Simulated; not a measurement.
An input:

```yaml
crystal:
  lattice:
    - [0.0, 2.2788839193, 2.2788839193]
    - [2.2788839193, 0.0, 2.2788839193]
    - [2.2788839193, 2.2788839193, 0.0]
  atoms:
    - { symbol: Fe, position: [0.125, 0.125, 0.125] }
    - { symbol: Fe, position: [0.875, 0.875, 0.875] }
hamiltonian:
  xc: lda
  pseudopotentials:
    kind: paw
    paw:
      Fe: "pseudopotentials/Fe.paw"
basis:
  ecutwfc: 420
  fft_grid_basis: typed
kpoints:
  mp_grid: { grid: [13, 13, 13], shift: [0, 0, 0] }
magnetization:
  spin_polarized: false
scf:
  occupations: { method: fermi_dirac, width: 0.1 }
  lower_state_search: "off"
output:
  stress: true
```

Output

```
Warning: the record states the generating functional pbe (its physics header spells it `PBE`), which answers neither for hamiltonian.xc's functional nor for the lda family's — results may be inconsistent (PPs are generated against a specific XC)
Engine: dft, aarch64-unknown-linux-gnu
Pseudopotentials: kind: paw
Pseudopotential: Fe, paw, valence charge 16, recommended cutoff 420 eV (normal) 
Functional definition: SPW92
  exchange = slater_x
  correlation = pw_c
Crystal: 2 atoms, lattice volume = 23.670 Å³
Basis set: ecut = 420 eV, 459 PW (Γ)
Bands: 20, of which v1, the nominal top of the filled ones, is band 16 counted from 1 (15 counted from 0)
Symmetry: 48 space group operations
Space group: Fd-3m (ITA 227), of the structure as read, at distance tolerance 2.9e-5 Å
k-points: 84 of 2197
Non-local potential: Fe, projectors of the file, l = 0: 3, l = 1: 2, l = 2: 3, l = 3: 1
PAW form: soft (Blöchl's): semilocal exchange-correlation on the pseudo side does not see the compensation charge
PAW frozen core: Fe, regenerated for the run's functional, and the local potential with it (the file was generated under x = pbe(κ = 0.804, μ = 0.2195149727645171), c = pbe(β = 0.06672455060314922))
PAW one-centre angular grid: Fe, 590 points (default); XC on 64 Gauss nodes
Initial density: superposition of atomic densities (neutral atoms: chi_scale 0, normalization atom), corrected by the library's trained network
Initial wavefunctions: pseudopotential atomic-orbital guess
Functional: x = slater, c = lda
SCF iter   1: F=—  HF=-8837.327945 eV  |F-HF|=—  |Δ(HF+E_count)|=         —  Δρ=1.16e-2  dr2=3.44e-2  ethr=1.77e-3  ⟨swp⟩=4.7  Hψ=6574  notcnv=0
SCF iter   2: F=—  HF=-8837.322110 eV  |F-HF|=—  |Δ(HF+E_count)|=   5.84e-3  Δρ=7.80e-3  dr2=1.68e-2  ethr=1.08e-4  ⟨swp⟩=2.0  Hψ=2656  notcnv=0
SCF iter   3: F=—  HF=-8837.316830 eV  |F-HF|=—  |Δ(HF+E_count)|=   5.28e-3  Δρ=2.02e-3  dr2=4.79e-4  ethr=5.24e-5  ⟨swp⟩=2.0  Hψ=2606  notcnv=0
SCF iter   4: F=—  HF=-8837.316803 eV  |F-HF|=—  |Δ(HF+E_count)|=   2.70e-5  Δρ=6.99e-4  dr2=9.57e-5  ethr=1.50e-6  ⟨swp⟩=2.5  Hψ=2974  notcnv=0
SCF iter   5: F=—  HF=-8837.316783 eV  |F-HF|=—  |Δ(HF+E_count)|=   2.00e-5  Δρ=1.97e-4  dr2=8.27e-6  ethr=2.99e-7  ⟨swp⟩=2.0  Hψ=2347  notcnv=0
SCF iter   6: F=—  HF=-8837.316783 eV  |F-HF|=—  |Δ(HF+E_count)|=   3.25e-7  Δρ=5.14e-5  dr2=2.40e-7  ethr=2.58e-8  ⟨swp⟩=2.4  Hψ=2606  notcnv=0
SCF iter   7: F=-8837.316783 eV  HF=-8837.316783 eV  |F-HF|=8.88e-10  |Δ(HF+E_count)|=   4.76e-9  Δρ=9.12e-6  dr2=1.05e-8  ethr=3.13e-10  ⟨swp⟩=4.6  Hψ=6495  notcnv=0
SCF 1 converged in 7 iterations: F = -8837.316783 eV  dr2 = 1.05e-8
SCF converged after 7 iterations
Free energy (F): -8837.316783 eV
Harris-Foulkes:  -8837.316783 eV  (|F-HF|=8.88e-10)
Internal energy: -8837.252641 eV  (E = F + TS)
E sigma→0 (E₀):  -8837.284712 eV
Entropy (-TS):   -0.064143 eV (-32.071 meV/atom)
Fermi energy:    17.226123 eV
--- Per-component energies (eV) ---
  E_band       = -472.715449
  E_kinetic    = 726.366347
  E_local      = -4867.346305  (includes V_loc(G=0)·N_el)
  E_nonlocal   = 443.965292
  E_hartree    = 2070.071812
  E_xc         = -238.082832
  E_vxc        = -308.200597  (∫ρ·V_xc dr)
  E_paw        = -2616.204911  (= ΣΔE_a)
  E_vpaw       = -607.654206  (= ΣTr[D̂ρ^β])
  E_aug_tail   = 0.001322  (compensation charges beyond the density's cutoff)
  E_ewald      = -4356.826438
  E_core_change = 0.803071  (= ΣΔE_core)
  E_smearing   = -0.064143  (= −TS)
  E_closure    = -0.000000  (closes the sum)
  Σ components = -8837.316783   (vs F -8837.316783, Δ=0.00e0)
--- Stress (GPa, compression-positive) ---
       32.031660       0.000000       0.000000
        0.000000      32.031660       0.000000
        0.000000      -0.000000      32.031660
  P = ⅓ Tr σ = 32.0317 GPa (320.317 kbar)
```

Time and hardware: the run behind this (2 atoms in its input) took 1.3 s of wall time on 2 threads of Arm Neoverse V1. The host was shared, and the program was a development build.
